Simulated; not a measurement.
Theory: DFT PBE, scalar-relativistic, plane waves, PAW. All cells share a 420 eV cutoff and Γ-centred k meshes spaced about 0.3 Å⁻¹ or finer (0.25 for metals, 2π included). No spin polarisation.

These relaxed cells of Cd2SO both derive from the wurtzite structure, more or less distorted, and differ in how S and O are arranged on its sites.

Cell 1.

```xyz
16
Lattice="6.7958 0.0000 0.0000 0.0000 7.7969 0.0000 0.0000 0.0000 6.3153" Properties=species:S:1:pos:R:3 pbc="T T T"
Cd    6.4213    6.9791    5.3796
Cd    6.0489    2.7553    5.7224
Cd    3.0234    4.7162    5.3796
Cd    2.6510    1.1431    5.7224
Cd    0.3745    0.8178    2.2219
Cd    0.7469    5.0415    2.5647
Cd    3.7724    3.0806    2.2219
Cd    4.1448    6.6538    2.5647
S     6.1430    2.9633    3.1567
S     2.7451    0.9352    3.1567
S     4.0507    6.8617    6.3143
S     0.6528    4.8336    6.3143
O     0.5040    0.9983    0.0013
O     3.9019    2.9002    0.0013
O     6.2918    6.7986    3.1590
O     2.8939    4.8967    3.1590
```

Cell 2.

```xyz
4
Lattice="3.9049 0.0000 0.0000 -1.9524 3.3817 0.0000 0.0000 0.0000 6.4128" Properties=species:S:1:pos:R:3 pbc="T T T"
Cd    0.0000    0.0000    3.4006
Cd    0.0000    2.2545    6.1880
S     0.0000    0.0000    0.8465
O     0.0000    2.2545    3.9808
```

Question: Which of the two orders is favoured, and by what margin per atom?

Answer: Cell 1 (Pna2_1) is lower; cell 2 (P3m1) lies 69 meV/atom higher. Cell 1, 20.9 Å³/atom, gap 0.48 eV on its mesh: around Cd on its first site lie 2 O at 2.22–2.23 Å and 2 S at 2.55–2.56 Å; Cd on its second site is surrounded by 2 O at 2.23–2.24 Å and 2 S at 2.57–2.58 Å; S has 4 Cd at 2.55–2.58 Å; O is surrounded by 4 Cd at 2.22–2.24 Å. Cell 2, 21.2 Å³/atom, no gap on its mesh: Cd on its first site is surrounded by 3 O at 2.33 Å and 1 S at 2.55 Å; Cd on its second site has 1 O at 2.21 Å and 3 S at 2.50 Å; around S lie 4 Cd at 2.50–2.55 Å; around O lie 4 Cd at 2.21–2.33 Å.

Kohn–Sham gaps at this level usually fall short of measured ones. The zero gap of P3m1 may come from the functional, which often closes small gaps. Trial moments fell under 0.15 μB along the way in P3m1; another start might hold them. With atoms moved at random, cell 1 came back. Cell 2 had no clear such test and can be a saddle point. Other orderings may lie lower.

Wall times, where recorded: PBE single point (2 runs, 4 atoms), 7.4 to 7.6 s each; PBE cell relaxation (2 runs, 4 to 16 atoms), 37 s to 5 min each. They ran on one thread of AMD EPYC 9R45 (Zen 5). Launch command: `dft run input.yaml --threads 1 --pin off --max-ram 2560MiB --backend cpu --events-out ev --progress --plain --runs-dir out`. This isn't a like-for-like benchmark. The hosts were shared with other jobs. The program was a development build.
